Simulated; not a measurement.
Computed with DFT PBE, scalar-relativistic, plane waves, PAW. Cutoff 420 eV, Γ-centred meshes of about 0.25 Å⁻¹ or finer for metals and 0.3 Å⁻¹ for insulators (2π included), Gaussian smearing. No spin polarisation.

Relaxed structures of B3C, with energies over the first row. Coordination counts B atoms around C (those within 1.25 times the shortest such distance or 1.15 times the sum of covalent radii; the shortest distance is added where it is long for a bond; a slash parts the counts of unlike sites).

| # | form | sites | V (Å³/atom) | coordination | ΔE (meV/atom) |
| --- | --- | --- | --- | --- | --- |
| 1 | R-3m | B 18h; C 6c | 8.4 | C 3 | 0 |
| 2 | R-3m | B 18h, 18h; C 6c, 6c | 7.7 | C 3/3 from 2.1 Å | 37 |

A further structure, relaxed alike:

```yaml
crystal:
  lattice:
    - [2.66673, 0.00000, 0.00000]
    - [0.00000, 2.66673, 0.00000]
    - [0.00000, 0.00000, 4.25199]
  atoms:
    - { symbol: B, position: [0.50000, 0.50000, 0.50000] }
    - { symbol: B, position: [0.50000, 0.00000, 0.80797] }
    - { symbol: B, position: [0.00000, 0.50000, 0.19203] }
    - { symbol: C, position: [0.00000, 0.00000, 0.00000] }
```

Problem. Where does it fall in the ranking, and at what energy?

Solution. It is the highest, 213 meV/atom above row 1, with space group P-4m2 (No. 115) and 7.6 Å³/atom. Counting B atoms around C, this cell has C 4 and row 1 has C 3. This cell holds B–B nets (shortest 1.87 Å); row 1 holds B–B units of three or more atoms (shortest 1.77 Å) and C–C pairs (shortest 1.52 Å). B on a site of symmetry -4m2 is surrounded by 4 B at 1.87 Å; B on a site of symmetry 2mm is surrounded by 2 C at 1.56 Å and 2 B at 1.87 Å; around C lie 4 B at 1.56 Å.

Even the lowest cell shown lies +0.30 eV/atom against the elements' standard structures at this level. In P-4m2 an odd number of electrons in the primitive cell allows no gap without spin; a larger cell or a magnetic state could open one. Trial moments fell under 0.15 μB along the way in R-3m and P-4m2; another start might hold them. With atoms moved at random, row 1 ended within 5 meV/atom of its own energy, in a cell of lower symmetry. Other cells relaxed within their symmetry can be saddle points. Some types were kept out of the candidates beforehand, so the set may lack a known form.

Wall time of the runs, where recorded: PBE single point (6 runs, 4 to 16 atoms), 9.7 to 88 s each on one thread; PBE cell relaxation (3 runs, 4 to 16 atoms), 72 s to 3.8 min each on one thread; PBE phonon run, 23 min on 3 threads. They ran on Intel Xeon at 2.5 GHz (Skylake/Cascade Lake). Launch command of the longest: `dft run input.yaml --threads 3 --pin off --max-ram 7680MiB --backend cpu --events-out ev --progress --plain --runs-dir out`. Each time covers all that its run computed. The hosts were shared with other jobs. The program was a development build.
